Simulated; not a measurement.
The elements of this relaxed trial sheet are hidden behind letters. The sheet is periodic along a and b; c holds vacuum.

```
lattice vectors (Å)
   3.8800    0.0000    0.0000
  -1.9400    3.3602    0.0000
   0.0000    0.0000   26.5105
fractional positions
X 0.0000 0.0000 0.3296
Z 0.6667 0.3333 0.2739
```

Method: DFT PBE, scalar-relativistic, plane waves, PAW. The final run on the 2-atom cell used 420 eV, a Γ-centred 12×12×1 mesh, 0.02 eV smearing and no spin polarisation.

```
Layer group                                : p3m1 (No. 69)
In-plane cell                              : a = 3.880 Å, b = 3.880 Å, γ = 120.0°
Area per atom                              : 6.52 Å²
Thickness between the outermost nuclei     : 1.48 Å
Formation energy                           : +0.226 eV/atom
Gap on the 12×12×1 mesh of the 2-atom cell : 1.45 eV
```

Energies are uncorrected and count from the elements' standard states at the same level.

**Question.** X is a p-block element of period 6 and Z is a p-block element of period 3. Which elements are they?

**Answer.** X = Bi, Z = P, so the formula is BiP. Bi at height 1.48 Å has 3 P at 2.68 Å; P at height 0.00 Å has 3 Bi at 2.68 Å. Other elements may fit the hints; this set was computed.

Spin–orbit coupling, which can matter for Bi, is left out. Kohn–Sham gaps at this level usually fall short of measured ones. The missing spin–orbit coupling can work the other way here. Symmetry constrained the relaxation, so the result can be a saddle point.

Wall-clock times with 2 atoms in the input, where recorded: PBE single point, 3.3 s; PBE cell relaxation (2 runs), 24 to 51 s each. They ran on one thread of Arm Neoverse V2. Launch command: `dft run input.yaml --threads 1 --pin off --max-ram 2048MiB --backend cpu --events-out ev --progress --plain --runs-dir out`. The times give a sense of scale, and aren't a controlled comparison. The hosts were shared with other jobs. The program was a development build.
